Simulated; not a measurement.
GaBSb2 as one 4-atom ordering (P-4m2) on the zincblende lattice, relaxed with r2SCAN. Space group P-4m2 (No. 115), tetragonal; conventional cell a = 3.994 Å, c = 5.800 Å, 23.13 Å³ an atom. Around B lie 4 Sb at 2.36 Å; around Sb lie 2 B at 2.36 Å and 2 Ga at 2.58 Å; around Ga lie 4 Sb at 2.58 Å.

```cif
data_structure
_symmetry_space_group_name_H-M 'P 1'
_symmetry_Int_Tables_number 1
_cell_length_a 3.9942
_cell_length_b 3.9942
_cell_length_c 5.8004
_cell_angle_alpha 90.000
_cell_angle_beta 90.000
_cell_angle_gamma 90.000
_cell_volume 92.54
loop_
_atom_site_label
_atom_site_type_symbol
_atom_site_fract_x
_atom_site_fract_y
_atom_site_fract_z
_atom_site_occupancy
B1 B 0.00000 0.00000 0.00000 1
Sb1 Sb 0.00000 0.50000 0.21729 1
Ga1 Ga 0.50000 0.50000 0.50000 1
Sb2 Sb 0.50000 0.00000 0.78271 1
```

3 runs of the program on this cell differ in the functional (and in the settings that go with it). Levels are in eV from each run's valence top; v1 is the last filled band, c1 the first empty one.

Run A, mean stress -0.3 GPa (compression positive):
```tsv
point	v5	v3	v1	c1	c2	c3
Γ	-3.84	-0.36	0.00	0.53	1.20	2.18
X	-6.41	-4.09	-1.08	1.94	3.53	4.56
M	-7.95	-3.72	-3.38	0.35	1.41	1.41
Z	-4.59	-3.32	-1.51	1.19	1.22	3.60
R	-8.00	-1.91	-0.94	0.72	1.40	3.64
A	-7.54	-4.56	-4.39	4.20	4.45	4.45
```

Run B, mean stress 0.0 GPa (compression positive):
```tsv
point	v5	v3	v1	c1	c2	c3
Γ	-3.70	-0.39	0.00	0.10	0.81	1.75
X	-6.16	-3.96	-1.06	1.44	3.15	4.07
M	-7.58	-3.60	-3.29	0.01	1.08	1.08
Z	-4.45	-3.22	-1.48	0.79	0.80	3.19
R	-7.62	-1.89	-0.92	0.30	0.99	3.14
A	-7.21	-4.39	-4.24	3.81	3.98	3.98
```

Run C, mean stress +1.7 GPa (compression positive):
```tsv
point	v5	v3	v1	c1	c2	c3
Γ	-3.52	-0.39	0.00	0.00	0.61	1.37
X	-5.96	-3.81	-0.99	1.24	2.86	3.65
M	-7.29	-3.43	-3.10	-0.17	0.87	0.87
Z	-4.38	-3.08	-1.40	0.61	0.66	2.89
R	-7.26	-1.78	-0.85	0.14	0.68	2.91
A	-6.95	-4.22	-4.06	3.48	3.62	3.62
```

Task: Match the runs to PBE, r2SCAN, HSE06.

Result: A is HSE06, B is r2SCAN, C is PBE. In order of the gap: PBE none (overlap 0.17), r2SCAN 0.01, HSE06 0.35 eV. The stress vanishes for r2SCAN, which relaxed the cell.

Simulation only: spin-unpolarised, and no claim that this is the phase found in nature.

No spin-orbit coupling is included; it can move band edges with weight on the heavy atoms by tenths of an eV.

The program warns that its thresholds are loose for a hybrid's stress.

Where bands overlap, v1 and c1 are numbered by the electron count and aren't everywhere filled or empty.

Overlapping bands make a metal at that level, for which these meshes are coarse; small forces, stresses and energy differences are uncertain. A small overlap in a semilocal functional can be an artefact that a hybrid or GW lifts.

The meshes of the hybrids are coarse, so their gaps aren't converged to the digits shown.

Wall-clock times with 4 atoms in the input: PBE band structure, 16 s; r2SCAN single point, 19 s; PBE relaxation, 40 s; r2SCAN relaxation, 67 s; HSE06 single point, 3 min. They ran on 2 threads (processor not recorded). Launch command: `dft run input.yaml --threads 2 --pin off --max-ram 2211MiB --backend cpu --events-out ev --progress --plain --runs-dir out`. Each time covers all that its run computed. The program was a development build.
